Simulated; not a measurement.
SiO₂ (2H monolayer), relaxed with r2SCAN, was run in a plane-wave code under altered settings. All numbers are computed, without spin polarisation but where a row says otherwise.

```xyz
3
Lattice="2.5990 0.0000 0.0000 -1.2995 2.2508 0.0000 0.0000 0.0000 28.1291" Properties=species:S:1:pos:R:3 pbc="T T F"
Si    0.0000    1.5005    9.0000
O     1.2995    0.7503   10.0700
O     1.2995    0.7503    7.9300
```
The sheet repeats along a and b alone.

The base run's other keys:
```yaml
crystal:
  periodic: [true, true, false]
kpoints:
  mp_grid: { grid: [6, 6, 1] }
hamiltonian:
  xc: hse06
scf:
  occupations: { method: fixed }
  n_extra_bands: 4
```

It takes 13 iterations with 3305 plane waves at 420 eV and 7 k points, and leaves a mean stress of -1.04 N/m. The gap over this mesh is 5.345 eV. It ran on 4 threads of Arm Neoverse V2, on a shared host.

Outcomes, with energy and stress as changes against the base:
```
                                  setting    outcome  ΔF (meV/atom)  Δ mean stress (N/m)  gap on the mesh (eV)  iterations  wall time
PBE hybrid, exx coeff 0.15, omega 0.1 1/Å  converged              –                 +1.6                 4.820          12       13 s
   PBE hybrid, exx coeff 0.15, unscreened  converged              –                 +1.7                 5.054          13       13 s
                         basis.xc_grid: 3  converged            0.0                  0.0                 5.345          13       13 s
```
A dash marks a value that wasn't obtained or can't be compared. Stress is positive in compression. The base took 13 s.

- PBE hybrid, exx coeff 0.15, omega 0.1 1/Å. That is 15 % exact exchange, screened with ω = 0.1 1/Å, against HSE06's 25 % screened at 0.208 1/Å. The mean stress moves by +1.6 N/m and the gap on the mesh by -0.525 eV (to 4.820). Totals of different functionals aren't comparable. The program warns that on this mesh the truncation of the exchange isn't bounded, so part of the change can be an error of the mesh.
- PBE hybrid, exx coeff 0.15, unscreened. That is 15 % exact exchange, at all ranges, against HSE06's 25 % screened at 0.208 1/Å. The mean stress moves by +1.7 N/m and the gap on the mesh by -0.290 eV (to 5.054). Totals of different functionals aren't comparable.

Within 1 meV an atom, 0.1 N/m and 0.005 eV of the base stay: basis.xc_grid: 3.

The stress of a hybrid is loosely converged in these runs.

The meshes of the hybrids are coarse, so their gaps aren't converged to the digits shown.
